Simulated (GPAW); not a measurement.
## S K ELNES/XANES of CdS (Hawleyite, F-43m) from DFT

Aim: the dependence of the S K near-edge features of CdS (Hawleyite, F-43m) on volume.

Method: X-ray absorption from dipole matrix elements to empty bands, plane-wave PAW PBE, in GPAW 26.7.0.

## 1. Starting point

The structure is cubic, space group F-43m (No. 216). The conventional cell has a = 5.833 Å, b = 5.833 Å, c = 5.833 Å, α = 90.00°, β = 90.00°, γ = 90.00°. Nearest to Cd lie 4 S at 2.53 Å. Nearest to S lie 4 Cd at 2.53 Å. Farther neighbours and most contacts between anions are not listed.

Coordinates:

```
Cd S
1.0
     0.00000    2.91650    2.91650
     2.91650    0.00000    2.91650
     2.91650    2.91650    0.00000
Cd S
1 1
Direct
  0.00000 0.00000 0.00000
  0.75000 0.75000 0.75000
```

## 2. Ground state of the crystal

A plain self-consistent run shows whether there is a gap, which decides the set-up of the core-hole run.

scf.py reads:

```python
import numpy as np
from ase import Atoms
from ase.parallel import parprint, paropen
from gpaw import GPAW, PW, FermiDirac, Mixer, MixerDif, setup_paths
from gpaw.test import gen
setup_paths.insert(0, '.')
gen('S', name='nch1s', xcname='PBE', corehole=(1, 0, 0), write_xml=True)
from gpaw.mpi import world
world.barrier()

atoms = Atoms('CdS',
    cell=[[0, 2.9165, 2.9165],
     [2.9165, 0, 2.9165],
     [2.9165, 2.9165, 0]],
    scaled_positions=[[0, 0, 0],
     [0.75, 0.75, 0.75]],
    pbc=True)
atoms.calc = calc = GPAW(legacy_gpaw=True, mode=PW(430, force_complex_dtype=True), xc='PBE', setups={1: 'nch1s'},
    kpts={'size': (7, 7, 7), 'gamma': True}, occupations=FermiDirac(0.05),
    charge=0, mixer=Mixer(0.1, 5, 50), maxiter=150,
    convergence={'density': 0.0001, 'eigenstates': 1e-6}, txt='scf.txt')
energy = atoms.get_potential_energy() + calc.get_reference_energy()
ef = calc.get_fermi_level()
out = dict(energy=energy, fermi=ef, forces=atoms.get_forces().tolist())
parprint(f'all-electron energy {energy:.4f} eV, Fermi level {ef:.4f} eV')
ev = np.array([[calc.get_eigenvalues(k, s) for k in range(len(calc.get_ibz_k_points()))] for s in range(calc.get_number_of_spins())])
out['homo'], out['lumo'], out['counts'] = ev[ev < ef].max(), ev[ev > ef].min(), sorted(set((ev < ef).sum((0, 2)).tolist()))
out['filled'] = (ev[:, 0] < ef).sum(1).tolist()
import json
with paropen('out.json', 'w') as f:
    json.dump(out, f)
```

Command:

```
$ OMP_NUM_THREADS=1 mpirun -n 4 gpaw python scf.py
```

Numbers of over 12 decimals in the logs are rounded to 6 here.

The log of the run:

```text
Input parameters:
  convergence: {density: 0.0001,
                eigenstates: 1e-06}
  kpts: {gamma: True,
         size: (7, 7, 7)}
  maxiter: 150
  mixer: {backend: pulay,
          beta: 0.1,
          method: separate,
          nmaxold: 5,
          weight: 50}
  mode: {ecut: 430.0,
         force_complex_dtype: True,
         name: pw}
  occupations: {fixmagmom: False,
                name: fermi-dirac,
                width: 0.05}
  setups: {1: nch1s}
  xc: PBE

Initialize ...

[... PAW data sets ...]

Reference energy: -163030.738536  # eV

Spin-paired calculation

[... convergence settings ...]
Symmetries present (total): 24
  [... symmetry matrices ...]

343 k-points: 7 x 7 x 7 Monkhorst-Pack grid
20 k-points in the irreducible part of the Brillouin zone
       k-points in crystal coordinates                weights
   0:     0.00000000    0.00000000    0.00000000          1/343
   1:     0.14285714    0.14285714    0.00000000          6/343
   2:     0.14285714    0.14285714    0.14285714          8/343
   3:     0.28571429    0.14285714    0.14285714         12/343
   4:     0.28571429    0.28571429    0.00000000          6/343
   5:     0.28571429    0.28571429    0.14285714         24/343
   6:     0.28571429    0.28571429    0.28571429          8/343
   7:     0.42857143   -0.28571429   -0.28571429         12/343
   8:     0.42857143    0.28571429   -0.42857143         48/343
   9:     0.42857143    0.28571429   -0.28571429         24/343
          ...
  19:     0.42857143    0.42857143    0.42857143          8/343

Wave functions: Plane wave expansion
  Cutoff energy: 430.000 eV
  Number of coefficients (min, max): 965, 1014
  Pulay-stress correction: 0.000000 eV/Ang^3 (de/decut=0.000000)
  Using FFTW library
  Wavefunction extrapolation:
    Improved wavefunction reuse through dual PAW basis

Occupation numbers: Fermi-Dirac:
  width: 0.0500  # eV

Eigensolver
   Davidson(niter=2)

Densities:
  Coarse grid: 20*20*20 grid
  Fine grid: 40*40*40 grid
  Total Charge: 0.000000

Density mixing:
  Method: separate
  Backend: pulay
  Linear mixing parameter: 0.1
  old densities: 5
  Width of damping distribution: 1.1
  Damping of long wavelength oscillations: 50

[... Hamiltonian set-up ...]
Number of atoms: 2
Number of atomic orbitals: 13
Number of bands in calculation: 13
Number of valence electrons: 18
Bands to converge: occupied

... initialized

Initializing position-dependent things.

Density initialized from atomic densities
Creating initial wave functions:
  13 bands from LCAO basis set

                     S

       Cd

Atomic positions and initial magnetic moments

Positions:
   0 Cd     0.000000    0.000000    0.000000    ( 0.0000,  0.0000,  0.0000)
   1 S      4.374750    4.374750    4.374750    ( 0.0000,  0.0000,  0.0000)

Unit cell:
           periodic     x           y           z      points  spacing
  1. axis:    yes    0.000000    2.916500    2.916500    20     0.1684
  2. axis:    yes    2.916500    0.000000    2.916500    20     0.1684
  3. axis:    yes    2.916500    2.916500    0.000000    20     0.1684

  Lengths:   4.124554   4.124554   4.124554
  Angles:   60.000000  60.000000  60.000000

Effective grid spacing dv^(1/3) = 0.1837

iter:   1    -6.772281
iter:   2    -6.565564   -1.89  -1.12
iter:   3    -6.273634   -1.40  -1.20
iter:   4    -6.270653   -3.39  -1.59
iter:   5    -6.275523c  -2.90  -1.61
iter:   6    -6.268820c  -3.70  -2.35
iter:   7    -6.266512   -3.33  -2.64
iter:   8    -6.266561c  -4.67  -3.16
iter:   9    -6.266594c  -4.59  -3.16
iter:  10    -6.266540c  -5.33  -3.51
iter:  11    -6.266540c  -6.87c -4.30c

Converged after 11 iterations.

Dipole moment: (2.635071, 2.635071, 2.635071) |e|*Ang

Energy contributions relative to reference atoms: (reference = -163030.738536)

Kinetic:        +19.422437
Potential:      -17.510800
External:        +0.000000
XC:              -8.341328
Entropy (-ST):   -0.000000
Local:           +0.163151
SIC:             +0.000000
--------------------------
Free energy:     -6.266540
Extrapolated:    -6.266540

Showing only first 2 kpts
 Kpt  Band  Eigenvalues  Occupancy
  0     7      3.60347    1.99999
  0     8      3.60347    1.99999
  0     9      4.72884    0.00005
  0    10     10.09309    0.00000

  1     7      3.18552    2.00000
  1     8      3.18553    2.00000
  1     9      6.07530    0.00000
  1    10      9.27238    0.00000

Fermi level: 4.19940

Gap: 1.125 eV
Transition (v -> c):
  (s=0, k=0, n=8, [0.00, 0.00, 0.00]) -> (s=0, k=0, n=9, [0.00, 0.00, 0.00])
No difference between direct/indirect transitions

Forces in eV/Ang:
  0 Cd    0.00000   -0.00000   -0.00000
  1 S     0.00000   -0.00000    0.00000
Scalar-relativistic atomic PBE calculation for S (Sulfur, Z=16)
Core hole in 1s state (1s occupation: 2.0)
450 radial gridpoints.
|------------------------------------------------|
|------------------------------------------------|
[... the atom generator's iteration count ...]

Energy contributions:
-------------------------
Kinetic:     +400.475044
XC:           -25.464799
Potential:   -774.020431
-------------------------
Total:       -399.010186

state      eigenvalue         ekin         rmax
-----------------------------------------------
1s^2.0 :   -88.400017   122.217219        0.063
2s^2.0 :    -7.779192    18.562705        0.388
2p^6.0 :    -5.751522    17.633089        0.326
3s^2.0 :    -0.634076     2.729428        1.412
3p^4.0 :    -0.257545     1.914451        1.605
-----------------------------------------------
(units: Bohr and Hartree)

Generating PAW setup
Kinetic energy of the core from tauc = 388.45302198035
Cutoffs:
rc(s)=1.840
rc(p)=1.850
rc(d)=1.700
rc(vbar)=1.720
rc(comp)=1.430
rc(nct)=1.850

Kinetic energy of the core states: 387.358382
Charge: 0.0
Core electrons: 10.0
Valence electrons: 6.0
Pseudo-core charge: 0.058697
Shape function alpha=4.890
Pseudo-electron charge 6.443685
state    eigenvalue         norm
--------------------------------
3s(2) :    -0.634076     1.192540
*s    :     0.365924
3p(4) :    -0.257545     0.999977
*p    :     0.742455
*d    :     0.000000
--------------------------------

Diagonalizing with gridspacing h=0.050

state   all-electron     PAW
-------------------------------
3s:      -0.634076    -0.634693
3p:      -0.257545    -0.257957
*d:                    0.042231
*f:                    0.074234
-------------------------------
all-electron energy -163037.0051 eV, Fermi level 4.1994 eV
```

Wall time 3.7 s (4 MPI ranks of Arm Neoverse V1, shared host); peak memory 0.16 GiB; 15 s of CPU time.

The mesh shows a gap of 1.13 eV, so the hole is first treated in a charged cell, without the excited electron.

## 3. Supercell without a hole, the energy reference

The photon energy needs a difference of total energies, so the cell and mesh of the coming hole run are first run without a hole.

scf.py, as its differences from that of step 2:

```diff
@@ -10,11 +10,17 @@
 
-atoms = Atoms('CdS',
-    cell=[[0, 2.9165, 2.9165],
-     [2.9165, 0, 2.9165],
-     [2.9165, 2.9165, 0]],
+atoms = Atoms('Cd4S4',
+    cell=[[0, -5.833, 0],
+     [-5.833, 0, 0],
+     [0, 0, -5.833]],
     scaled_positions=[[0, 0, 0],
-     [0.75, 0.75, 0.75]],
+     [0.5, 0, 0.5],
+     [0, 0.5, 0.5],
+     [0.5, 0.5, 0],
+     [0.25, 0.25, 0.25],
+     [0.75, 0.25, 0.75],
+     [0.25, 0.75, 0.75],
+     [0.75, 0.75, 0.25]],
     pbc=True)
-atoms.calc = calc = GPAW(legacy_gpaw=True, mode=PW(430, force_complex_dtype=True), xc='PBE', setups={1: 'nch1s'},
-    kpts={'size': (7, 7, 7), 'gamma': True}, occupations=FermiDirac(0.05),
+atoms.calc = calc = GPAW(legacy_gpaw=True, mode=PW(430, force_complex_dtype=True), xc='PBE', setups={4: 'nch1s'},
+    kpts={'size': (3, 3, 3), 'gamma': True}, occupations=FermiDirac(0.02),
     charge=0, mixer=Mixer(0.1, 5, 50), maxiter=150,
```

The log of the run:

```text
Input parameters:
  convergence: {density: 0.0001,
                eigenstates: 1e-06}
  kpts: {gamma: True,
         size: (3, 3, 3)}
  maxiter: 150
  mixer: {backend: pulay,
          beta: 0.1,
          method: separate,
          nmaxold: 5,
          weight: 50}
  mode: {ecut: 430.0,
         force_complex_dtype: True,
         name: pw}
  occupations: {fixmagmom: False,
                name: fermi-dirac,
[...]
3s(2) :    -0.634076     1.192540
*s    :     0.365924
3p(4) :    -0.257545     0.999977
*p    :     0.742455
*d    :     0.000000
--------------------------------

Diagonalizing with gridspacing h=0.050

state   all-electron     PAW
-------------------------------
3s:      -0.634076    -0.634693
3p:      -0.257545    -0.257957
*d:                    0.042231
*f:                    0.074234
-------------------------------
all-electron energy -652148.0127 eV, Fermi level 4.0416 eV
[key lines of the parts left out:]
Converged after 12 iterations.
Dipole moment: (-0.000008, -0.000008, -0.000008) |e|*Ang
Free energy:    -25.059496
Fermi level: 4.04162
```

Elapsed: 9 s, on 4 MPI ranks; peak memory 0.2 GiB.

Reference energy: -652148.013 eV with the cores included.

(Part 1 of 3 ends here.)

[Banner, clock and machine lines of the logs are left out without a mark of their own.]

[Logs are printed without paths, hosts, clocks, repeated set-up lines and the standing remarks that a program may print on its own settings, such as how far it seeks lower states.]

[Hosts, paths, dates, database ids (printed as entryN), source tags and the programs' standing remarks are cut or masked in the printed files.]

[Lists of maxima count a maximum above −3 eV only where it reaches 4 % of the highest in the window and stands out from its surroundings by 2 % of it (1.5 % where it reaches 55 %); shoulders and weaker maxima are passed over, and of the rest the first, up to two pre-edge ones and the few strongest are named.]
